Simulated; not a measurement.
# Structures of SbMo3: which is lowest?

Plane-wave DFT with scalar-relativistic PAW potentials, cutoff 420 eV, Γ-centred meshes chosen by cell and gap, Gaussian smearing with energies taken to zero width. Every cell was relaxed (cell and atoms) in a run of its own, within the symmetry of its start. Functional: PBE.

Relaxed structures (starts from databases or built by putting these elements on another compound's sites):
A. Pm-3m, 4 atoms in the computed cell, a = 4.077 Å; sites (symmetry × multiplicity) Sb m-3m × 1, Mo 4/mm.m × 3; start: built
B. P6_3/mmc, 8 atoms in the computed cell, a = 5.658 Å, c = 4.864 Å; sites (symmetry × multiplicity) Sb -6m2 × 2, Mo mm2 × 6; start: built
C. Fm-3m, 4 atoms in the computed cell, a = 6.450 Å; sites (symmetry × multiplicity) Sb m-3m × 4, Mo -43m × 8 + m-3m × 4; start: built

Rank them by energy. Could pressure change the order?

```tsv
structure	group	E − E(lowest) (meV/atom)	V (Å³/atom)	gap on mesh (eV)
B	P6_3/mmc	0.0	16.86	0.00
C	Fm-3m	42	16.77	0.00
A	Pm-3m	168	16.94	0.00
```

B is lowest, 42 meV/atom under C. The two lowest differ in volume by under 3 %, too little for a first-order estimate of what pressure does to that pair (other pairs aren't weighed here); with rigid cells even 3 % in favour of the higher one would need about 13 GPa. Other structures may lie lower than all of these, and vibrations aren't counted.

Spin-orbit coupling is left out, which matters for the bands of heavy elements.

Time and hardware: 3 timed runs behind this (PBE cell relaxation; inputs of 4 to 8 atoms) took 21 s to 4.8 min of wall time each, on one thread of Arm Neoverse V2. Launch command: `dft run input.yaml --threads 1 --pin off --max-ram 2560MiB --backend cpu --events-out ev --progress --plain --runs-dir out`. The hosts were shared, so the times are rough. The program was a development build.
